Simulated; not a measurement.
## zircon-structured ThGeO4

Method: PBE, scalar-relativistic; no spin polarisation; PAW, 420 eV, 4×4×4 k-mesh, Gaussian smearing of 0.05 eV. The datasets are the program's generated set soft_2.

```
CELL_PARAMETERS angstrom
-3.65388 3.65388 3.29864
3.65388 -3.65388 3.29864
3.65388 3.65388 -3.29864
ATOMIC_POSITIONS crystal
Ge 0.50000 0.50000 0.00000
Ge 0.25000 0.75000 0.50000
Th 0.75000 0.25000 0.50000
Th 0.00000 0.00000 0.00000
O 0.13885 0.32089 0.81796
O 0.61115 0.92911 0.68204
O 0.24707 0.92911 0.31796
O 0.50293 0.32089 0.18204
O 0.67911 0.86115 0.18204
O 0.07089 0.75293 0.68204
O 0.07089 0.38885 0.31796
O 0.67911 0.49707 0.81796
```

The start was a prototype's sites filled with these elements; the Crystallography Open Database holds the compound in this structure.

The cell is relaxed to zero pressure at this level.

Elastic constants come from the stress of slightly strained cells with relaxed atoms, in GPa, Voigt order xx, yy, zz, yz, xz, xy in the Cartesian frame of the vectors above.

```
263.9  55.0 110.2   0.0   0.0   0.0
 55.0 263.9 110.2   0.0   0.0   0.0
110.2 110.2 319.6   0.0   0.0   0.0
  0.0   0.0   0.0  51.9   0.0   0.0
  0.0   0.0   0.0   0.0  51.9   0.0
  0.0   0.0   0.0   0.0   0.0  18.5
```

Question: Work out the Voigt, Reuss and Hill moduli.

Answer: Voigt: K = (C11 + C22 + C33 + 2(C12 + C13 + C23))/9 = 155 GPa, G = (C11 + C22 + C33 − C12 − C13 − C23 + 3(C44 + C55 + C66))/15 = 63 GPa. Reuss, from the compliances S = C⁻¹: K = 150 GPa, G = 44 GPa. Hill means: K = 153 GPa, G = 53 GPa.

Question: And Young's modulus, Poisson's ratio, Pugh's ratio and the anisotropy?

Answer: E = 9KG/(3K + G) = 143 GPa, ν = (3K − 2G)/(6K + 2G) = 0.34, K/G = 2.87 (over the 1.75 that Pugh's rule, made for metals, takes as the line between brittle and ductile), universal anisotropy index 5G_V/G_R + K_V/K_R − 6 = 2.2. The eigenvalues of C are 18.5, 52, 52, 163, 209, 475 GPa, all positive.

Question: What sound velocities and Debye temperature follow for a polycrystal?

Answer: With a density of 6.950 g/cm³ (mean mass 61.4 u, 14.68 Å³/atom), K = 152.7 and G = 53.2 GPa from the unrounded constants, v_l = √((K + 4G/3)/ρ) = 5670 m/s and v_t = √(G/ρ) = 2770 m/s. The mean [(1/v_l³ + 2/v_t³)/3]^(−1/3) is 3110 m/s, and θ_D = (ħ/k_B)(6π²/V)^(1/3) v_m ≈ 380 K, with V the volume an atom. This is the low-temperature, elastic estimate.

The equation of state, an independent route, gives B0 = 149 GPa; its match is the Reuss value, 150 GPa, which holds for uniform pressure.

It took of the order of 23 core-minutes on a shared host.

 Scalar-relativistic only: spin–orbit splittings of the heavy atoms' levels are missing.
